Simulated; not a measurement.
CsH, NiAs type was relaxed with 5 functionals in a plane-wave code, cell and atoms free, the symmetry of the start kept (meshes: PBE 6×6×4, r2SCAN 6×6×4, PBEsol 6×6×4, LDA 6×6×4, HSE06 6×6×2). All values are calculated for a non-magnetic cell, which may be hypothetical.

The LDA result:
```
CELL_PARAMETERS angstrom
4.16843 0.00000 0.00000
-2.08422 3.60997 0.00000
0.00000 0.00000 7.51481
ATOMIC_POSITIONS crystal
Cs 0.00000 0.00000 0.00000
Cs 0.00000 0.00000 0.50000
H 0.33333 0.66667 0.25000
H 0.66667 0.33333 0.75000
```

It is hexagonal, P6_3/mmc (No. 194); a = 4.168 Å, c = 7.515 Å in the conventional setting, 28.27 Å³ an atom. Cs has 6 H at 3.05 Å; H has 6 Cs at 3.05 Å.

(1) Order the functionals by the relaxed volume, smallest first.
A. HSE06
B. PBEsol
C. LDA
D. r2SCAN
E. PBE

(2) How does the cell change with PBE?

(3) How does the cell change with r2SCAN?

(4) Held at the r2SCAN cell, what mean stress do LDA and PBE find, and does its sign point to their own minimum?

## Answers

(1) C (28.27 Å³/atom), B (30.58 Å³/atom), D (32.43 Å³/atom), A (32.89 Å³/atom), E (33.36 Å³/atom).

(2) a = 4.418 Å, c = 7.894 Å; the volume differs by +18.0 % from LDA's. Cs is surrounded by 6 H at 3.23 Å; H is surrounded by 6 Cs at 3.23 Å.

(3) a = 4.368 Å, c = 7.849 Å; the volume differs by +14.7 % from LDA's. Cs is surrounded by 6 H at 3.20 Å; H is surrounded by 6 Cs at 3.20 Å.

(4) Yes. LDA -1.32 GPa, and its relaxed volume is -12.8 % from r2SCAN's; PBE +0.28 GPa, and its relaxed volume is +2.9 % from r2SCAN's. Compression counts positive, so a positive stress asks for a larger cell.

Wall times with 4 atoms in the input: LDA single point, 4.3 s; PBE band structure, 5.8 s; PBEsol relaxation, 6.1 s; LDA relaxation, 7.6 s; PBE relaxation, 9.2 s; r2SCAN relaxation, 10 s; HSE06 relaxation, 91 s. They ran on 2 threads of Arm Neoverse V2. Launch command: `dft run input.yaml --threads 2 --pin off --max-ram 2211MiB --backend cpu --events-out ev --progress --plain --runs-dir out`. The times give a sense of scale, and aren't a controlled comparison. The hosts were shared, and the program was a development build.
